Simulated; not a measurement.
Relaxed sheet of SrIBr (a trial structure of the 1H type):

```xyz
3
Lattice="4.4246 0.0000 0.0000 -2.2123 3.8318 0.0000 0.0000 0.0000 32.0000" Properties=species:S:1:pos:R:3 pbc="T T F"
Sr    0.0000    0.0000   16.1097
Br    0.0000    2.5545   17.8527
I     0.0000    2.5545   14.0376
```

Method: DFT PBE+D3(BJ), scalar-relativistic, plane waves, PAW. Cutoff 420 eV; k points 6×6×1 on the computed 3-atom cell (Γ-centred); Gaussian smearing, width 0.02 eV; no spin polarisation. The sheet is isolated along c (Coulomb cut-off).

Atoms relax at each strain; stress is positive in compression. Unstrained: gap 3.64 eV, thickness 3.815 Å.

**Question.** How does it respond to strain along x (y held) of -2, +2, +5 %?

**Answer.**
```csv
strain (%),ΔE (meV/cell),σxx (N/m),σyy (N/m),gap,thickness (Å)
-2,4.6,0.45,0.19,3.48 eV,3.840
+2,4.3,-0.40,-0.18,3.66 eV,3.791
+5,25.7,-0.94,-0.44,3.70 eV,3.755
```

Spin-orbit coupling is left out, which matters for the bands of heavy elements.

Wall times with 3 atoms in the input, where recorded: PBE+D3(BJ) cell relaxation, 30 s; PBE+D3(BJ) relaxation (3 runs), 52 to 64 s each. They ran on one thread (processor not recorded). The times give a sense of scale, and aren't a controlled comparison. The program was a development build.
